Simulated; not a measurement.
input.yaml

```yaml
crystal:
  lattice:
    - [3.6986219898, 0.0, 0.0]
    - [-1.8493109949, 3.2031006022, 0.0]
    - [0.0, 0.0, 12.0151174268]
  atoms:
    - { symbol: Na, position: [0.0, 0.0, 1.0] }
    - { symbol: Na, position: [0.0, 0.0, 0.5] }
    - { symbol: Na, position: [0.3333333333, 0.6666666667, 0.25] }
    - { symbol: Na, position: [0.6666666667, 0.3333333333, 0.75] }
hamiltonian:
  xc: pbe
  pseudopotentials:
    kind: paw
    paw:
      Na: "pseudopotentials/Na.paw"
basis:
  ecutwfc: 420
  fft_grid_basis: typed
kpoints:
  mp_grid: { grid: [11, 11, 3], shift: [0, 0, 0] }
magnetization:
  spin_polarized: false
scf:
  occupations: { method: fermi_dirac, width: 0.1 }
  lower_state_search: "off"
output:
  stress: true
  write_density: true
  write_potential: true
  elf: true
  volumetric_format: npy
```

Terminal output

```
Engine: dft, x86_64-unknown-linux-gnu
Pseudopotentials: kind: paw
Pseudopotential: Na, paw, valence charge 9, recommended cutoff 420 eV (normal) 
Functional definition: PBE
  parameter kappa = 0.804
  parameter beta = 0.06672455060314922
  exchange = pbe_x(kappa = kappa, mu = beta*pi^2/3)
  correlation = pbe_c(beta = beta)
Crystal: 4 atoms, lattice volume = 142.344 Å³
Basis set: ecut = 420 eV, 2789 PW (Γ)
Bands: 22, of which v1, the nominal top of the filled ones, is band 18 counted from 1 (17 counted from 0)
Symmetry: 24 space group operations
Space group: P63/mmc (ITA 194), of the structure as read, at distance tolerance 5.2e-5 Å
k-points: 32 of 363
Non-local potential: Na, projectors of the file, l = 0: 3, l = 1: 2, l = 2: 1
PAW form: soft (Blöchl's): semilocal exchange-correlation on the pseudo side does not see the compensation charge
PAW one-centre angular grid: Na, 110 points (default); XC on 64 Gauss nodes
Initial density: superposition of atomic densities (neutral atoms: chi_scale 0, normalization atom), corrected by the library's trained network
Initial wavefunctions: pseudopotential atomic-orbital guess
Functional: x = pbe(κ = 0.804, μ = 0.2195149727645171), c = pbe(β = 0.06672455060314922)
SCF iter   1: F=—  HF=-5945.686046 eV  |F-HF|=—  |Δ(HF+E_count)|=         —  Δρ=5.59e-4  dr2=2.43e-4  ethr=1.77e-3  ⟨swp⟩=4.8  Hψ=2842  notcnv=0
SCF iter   2: F=—  HF=-5945.684525 eV  |F-HF|=—  |Δ(HF+E_count)|=   1.52e-3  Δρ=2.18e-4  dr2=6.38e-5  ethr=6.75e-7  ⟨swp⟩=2.1  Hψ=1526  notcnv=0
SCF iter   3: F=—  HF=-5945.684592 eV  |F-HF|=—  |Δ(HF+E_count)|=   6.63e-5  Δρ=1.20e-4  dr2=3.01e-5  ethr=1.77e-7  ⟨swp⟩=2.3  Hψ=1166  notcnv=0
SCF iter   4: F=—  HF=-5945.684621 eV  |F-HF|=—  |Δ(HF+E_count)|=   2.94e-5  Δρ=5.40e-5  dr2=6.75e-6  ethr=8.37e-8  ⟨swp⟩=1.8  Hψ=772  notcnv=0
SCF iter   5: F=—  HF=-5945.684625 eV  |F-HF|=—  |Δ(HF+E_count)|=   4.00e-6  Δρ=8.72e-6  dr2=2.04e-7  ethr=1.88e-8  ⟨swp⟩=1.9  Hψ=777  notcnv=0
SCF iter   6: F=-5945.684625 eV  HF=-5945.684625 eV  |F-HF|=2.59e-9  |Δ(HF+E_count)|=   5.82e-8  Δρ=2.46e-6  dr2=8.19e-9  ethr=2.78e-10  ⟨swp⟩=7.3  Hψ=4080  notcnv=0
SCF 1 converged in 6 iterations: F = -5945.684625 eV  dr2 = 8.19e-9
SCF converged after 6 iterations
Free energy (F): -5945.684625 eV
Harris-Foulkes:  -5945.684625 eV  (|F-HF|=2.59e-9)
Internal energy: -5945.614677 eV  (E = F + TS)
E sigma→0 (E₀):  -5945.649651 eV
Entropy (-TS):   -0.069948 eV (-17.487 meV/atom)
Fermi energy:    1.934718 eV
--- Per-component energies (eV) ---
  E_band       = -957.072619
  E_kinetic    = 481.090616
  E_local      = -5723.568664  (includes V_loc(G=0)·N_el)
  E_nonlocal   = 460.554739
  E_hartree    = 2090.956175
  E_xc         = -153.661810
  E_vxc        = -197.443443  (∫ρ·V_xc dr)
  E_paw        = -1052.642330  (= ΣΔE_a)
  E_vpaw       = -159.616642  (= ΣTr[D̂ρ^β])
  E_aug_tail   = -0.000110  (compensation charges beyond the density's cutoff)
  E_ewald      = -2048.343294
  E_smearing   = -0.069948  (= −TS)
  E_closure    = -0.000000  (closes the sum)
  Σ components = -5945.684625   (vs F -5945.684625, Δ=0.00e0)
--- Stress (GPa, compression-positive) ---
        0.283552      -0.000000       0.000000
       -0.000000       0.283552       0.000000
        0.000000       0.000000       0.513912
  P = ⅓ Tr σ = 0.3603 GPa (3.603 kbar)
--- Band table (eV; the first three rows and the last of 32) ---
  k-point 0: bands = ["-51.0455", "-51.0444", "-51.0443", "-51.0433", "-22.9891", "-22.9687", "-22.9685", "-22.9541", "-22.9541", "-22.9512", "-22.9512", "-22.9512", "-22.9512", "-22.9483", "-22.9483", "-22.9480", "-1.4438", "-0.3772", "-0.3771", "2.4987", "2.9554", "7.6371"]
  k-point 1: bands = ["-51.0454", "-51.0450", "-51.0438", "-51.0434", "-22.9864", "-22.9789", "-22.9583", "-22.9537", "-22.9537", "-22.9526", "-22.9526", "-22.9507", "-22.9497", "-22.9497", "-22.9487", "-22.9487", "-1.3241", "-0.9669", "0.4372", "1.4631", "4.1920", "5.8210"]
  k-point 2: bands = ["-51.0454", "-51.0443", "-51.0442", "-51.0432", "-22.9880", "-22.9691", "-22.9689", "-22.9564", "-22.9548", "-22.9529", "-22.9529", "-22.9518", "-22.9517", "-22.9507", "-22.9487", "-22.9484", "-1.3186", "-0.2546", "-0.2546", "2.6092", "3.0770", "7.7274"]
  k-point 31: bands = ["-51.0429", "-51.0429", "-51.0427", "-51.0427", "-22.9807", "-22.9803", "-22.9783", "-22.9768", "-22.9725", "-22.9718", "-22.9694", "-22.9669", "-22.9615", "-22.9590", "-22.9578", "-22.9567", "3.0358", "3.1080", "3.3971", "3.4699", "4.2903", "4.4367"]
```

Launched by

```sh
dft run input.yaml --threads 1 --pin off --max-ram 3584MiB --backend cpu --events-out ev --progress --plain --runs-dir out
```

On 1 thread of Intel(R) Xeon(R) Platinum 8259CL CPU @ 2.50GHz (Skylake/Cascade Lake) (shared host) this took about 7.6 s of wall time and 7.5 s of CPU time.
